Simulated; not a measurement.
Relaxed sheet of Hf₂CO₂ (a trial structure of the M2XT2 fcc type):

```
CELL_PARAMETERS angstrom
3.26040 0.00000 0.00000
-1.63020 2.82359 0.00000
0.00000 0.00000 34.00000
ATOMIC_POSITIONS crystal
Hf 0.33333 0.66667 0.54047
Hf 0.66667 0.33333 0.45953
C 0.00000 0.00000 0.50000
O 0.66667 0.33333 0.56808
O 0.33333 0.66667 0.43192
```

Computed with DFT PBE+D3(BJ), scalar-relativistic, plane waves, PAW. Plane waves to 420 eV, a k mesh through Γ of 9×9×1 on the computed 5-atom cell and Gaussian smearing (0.02 eV); no spin polarisation. The sheet is isolated along c (Coulomb cut-off).

Atoms relax at each strain; stress is positive in compression. Unstrained: gap 1.00 eV, thickness 4.629 Å.

Under strain along x (y held):

```csv
strain (%),ΔE (meV/cell),σxx (N/m),σyy (N/m),gap,thickness (Å)
-2,33.7,5.99,1.53,0.81 eV,4.672
+2,31.6,-5.39,-1.44,0.98 eV,4.589
+5,?,?,?,?,?
```

(1) Fill in the missing row.

Spin-orbit coupling is left out, which matters for the bands of heavy elements. An odd mesh misses points on the zone edge, so a gap read on it can be too wide.

Answers

(1) ΔE (meV/cell): 187.5, σxx (N/m): -12.49, σyy (N/m): -3.35, gap: 1.02 eV, thickness (Å): 4.530.

Wall-clock times with 5 atoms in the input, where recorded: PBE+D3(BJ) cell relaxation, 20 s; PBE+D3(BJ) relaxation (3 runs), 2.4 to 3 min each. They ran on one thread (processor not recorded). Each time covers all that its run computed. The program was a development build.
